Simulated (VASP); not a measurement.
CsI (CsCl): one PBEsol single-point calculation in two programs

```
Cs I
1.0
     4.60814    0.00000    0.00000
     0.00000    4.60814    0.00000
     0.00000    0.00000    4.60814
Cs I
1 1
Direct
  0.00000 0.00000 0.00000
  0.50000 0.50000 0.50000
```

Datasets and cutoffs are each program's own. VASP's cell holds 16 valence electrons and the unnamed code's 26. The unnamed code's stress includes a Pulay correction; VASP's doesn't.

Cutoffs: 520 eV in VASP, 420 eV in the unnamed code. k meshes: 6×6×6 and 6×6×6.

|  | VASP | unnamed code |
| --- | --- | --- |
| gap between bands v and c | 3.62 eV | 3.63 eV |
| least direct gap | 3.72 eV | 3.72 eV |
| pressure | -0.7 GPa | -0.7 GPa |

Band v is the last that the valence electrons fill when counted band by band, and c is the next. Levels in eV from the top of v, the unnamed code:

```
point    v−1      v     c   c+1
    Γ  -0.09  -0.09  3.63  4.14
    X  -0.23  -0.23  5.14  6.24
    M  -0.85   0.00  4.15  4.82
    R  -1.26  -1.26  6.98  6.98
```

VASP:

```csv
point,v−1,v,c,c+1
Γ,-0.09,-0.09,3.62,4.12
X,-0.24,-0.24,5.13,6.22
M,-0.86,0.00,4.13,4.80
R,-1.27,-1.27,6.97,6.97
```

Timing: the PBEsol single point behind this (2 atoms in its input) needed 21 s (wall time) on one MPI rank of Intel Xeon Platinum 8488C. The command was `mpirun -np 1 vasp_std`. The host was shared with other jobs.
